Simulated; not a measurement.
Input and command of a plane-wave DFT calculation:

```yaml
crystal:
  lattice:
    - [3.6284696977, -4.0428809569, 0.0]
    - [3.6284696977, 4.0428809569, 0.0]
    - [0.0, 0.0, 3.4756441882]
  atoms:
    - { symbol: Ga, position: [0.0, 0.0, 0.5] }
    - { symbol: Cl, position: [0.2476410122, 0.2476410122, 0.0] }
    - { symbol: Cl, position: [0.7523589878, 0.7523589878, 0.0] }
basis:
  ecutwfc: 420
kpoints:
  mp_grid: { grid: [10, 10, 14] }
hamiltonian:
  xc: pbe
scf:
  occupations: { method: gaussian, width: 0.1 }
output:
  forces: true
  stress: true
  eigenvalues: true
relax:
  adjacent_minimum: "off"
  f_tol: 0.01
  max_steps: 80
  cell: { stress_tol: 0.05 }
```

```bash
dft run input.yaml --threads 1 --pin off --max-ram 2560MiB --backend cpu --events-out ev --progress --plain --runs-dir out
```

Processor: Arm Neoverse V2, 1 thread, on a host shared with other jobs.

Q: How long does it run, and how much memory does it take?

A: About 2.7 min on 1 thread of Arm Neoverse V2 (shared host), peak memory 0.65 GiB. It solves 18 bands at 248 k points (the mesh reduced by the symmetry that the task leaves, which can be less than the crystal's) with about 2019 plane waves (on the last cell), in 43 SCF iterations over 6 ionic steps.
